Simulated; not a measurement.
The calculation used an electronic-structure code, DFT PBE, scalar-relativistic, plane waves, PAW. Several structures of ScTiTe3 from a search were relaxed, and the powder pattern of one of them was computed from 10° to 70° in 2θ (λ = 1.5406 Å).

Cu Kα1 powder pattern (kinematic, no thermal factors).
2θ (°) (relative intensity): 15.97 (1), 17.56 (5), 25.32 (24), 26.84 (24), 28.28 (23), 29.66 (52), 29.74 (100), 30.49 (58), 31.78 (66), 32.25 (4), 35.40 (59), 35.54 (14), 35.83 (29), 38.12 (2), 40.81 (5), 42.07 (6), 43.18 (15), 44.68 (33), 44.98 (20), 46.43 (28), 47.01 (3), 49.25 (9), 49.52 (23), 51.36 (16), 53.05 (8), 53.67 (16), 54.44 (7), 54.50 (7), 55.16 (2), 55.21 (21), 55.26 (7), 55.31 (3), 55.41 (1), 56.11 (33), 56.12 (5), 57.66 (2), 58.50 (2), 59.80 (6), 61.77 (6), 62.20 (2), 62.43 (11), 63.74 (2), 66.27 (4), 66.40 (19), 67.86 (2), 68.21 (2), 70.00 (6)

Question: Which structure gives it?
A.

Space group P3m1 (No. 156). a = 4.018 Å, b = 4.018 Å, c = 10.752 Å, α = 90.00°, β = 90.00°, γ = 120.00°
| atom | site | symmetry | x | y | z |
| --- | --- | --- | --- | --- | --- |
| Sc | 1a | 3m. | 0.0000 | 0.0000 | 0.1639 |
| Ti | 1b | 3m. | 0.3333 | 0.6667 | 0.5064 |
| Te | 1b | 3m. | 0.3333 | 0.6667 | 0.0135 |
| Te | 1c | 3m. | 0.6667 | 0.3333 | 0.3448 |
| Te | 1a | 3m. | 0.0000 | 0.0000 | 0.6514 |

B.

Space group R-3:H (No. 148). a = 7.073 Å, b = 7.073 Å, c = 19.613 Å, α = 90.00°, β = 90.00°, γ = 120.00°
```tsv
atom	site	symmetry	x	y	z
Sc	6c	3.	0.3333	0.6667	0.0013
Ti	6c	3.	0.0000	0.0000	0.1688
Te	18f	1	0.6723	0.0036	0.0866
```

C.

Space group Cmcm (No. 63). a = 3.909 Å, b = 13.276 Å, c = 10.095 Å, α = 90.00°, β = 90.00°, γ = 90.00°
```csv
atom,site,symmetry,x,y,z
Sc,4c,m2m,0.5000,0.2546,0.7500
Ti,4a,2/m..,0.0000,0.0000,0.5000
Te,4c,m2m,0.5000,0.4117,0.2500
Te,8f,m..,0.5000,0.1449,0.4380
```

Answer: C. Its strongest line, at 2θ = 29.74°, has d = λ/(2 sin θ) = 3.001 Å and is the (0 2 3) reflection of the conventional Cmcm cell with a = 3.909 Å, b = 13.276 Å, c = 10.095 Å. The others have their strongest lines at 28.7° (R-3); 30.6° (P3m1). In energy it lies 61 meV/atom above the lowest of those shown.

These are computed cells and needn't be stable.

Timing: 3 of the runs behind this (PBE cell relaxation; inputs of 5 to 10 atoms) took 6.1 to 14 min of wall time each, on one thread of Intel Xeon 6975P-C (Granite Rapids). Launch command: `dft run input.yaml --threads 1 --pin off --max-ram 2560MiB --backend cpu --events-out ev --progress --plain --runs-dir out`. The hosts were shared, so the times are rough. The program was a development build.
